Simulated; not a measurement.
## Two states of MnO

```
Mn O
1.0
     4.41901    2.20951    2.20951
     2.20951    4.41901    2.20951
     2.20951    2.20951    4.41901
Mn O
2 2
Direct
  0.00000 0.00000 0.00000
  0.50000 0.50000 0.50000
  0.25000 0.25000 0.25000
  0.75000 0.75000 0.75000
```

Level: r2SCAN, with U_eff = 6.16 eV on Mn d (all-electron-ortho-atomic projectors); 500 eV; 7×7×7 Γ-centred mesh; gaussian occupations (width 0.0198 eV); the program, fixed geometry.

State A: Mn1 up, Mn2 up (collinear spin). State B: Mn1 up, Mn2 down (collinear spin).

Which state is lower, and how do they differ?

State B is lower by 14.6 meV an atom at zero smearing.

| state | free energy (meV/atom) | largest moment in a small sphere (μB) | net moment (μB/cell) | gap on mesh (eV) | pressure (GPa) | largest force (eV/Å) |
| --- | --- | --- | --- | --- | --- | --- |
| A | 14.6 | 4.35 | 10.00 | 1.13 | 10.8 | 0.00 |
| B | 0.0 | 4.33 | 0.00 | 2.84 | 9.2 | 0.00 |

Origin: a known structure type with other elements, at an estimated volume, so it need not be a known compound. Caveats: an odd or shifted mesh can miss the band edges, so this level's true gap may be smaller; atoms or cell far from equilibrium.

Run times: of two timed runs behind this (inputs of 4 atoms), the shorter took 37 s of wall time and the longer 42 s, on one thread (processor not recorded). The program was a development build.
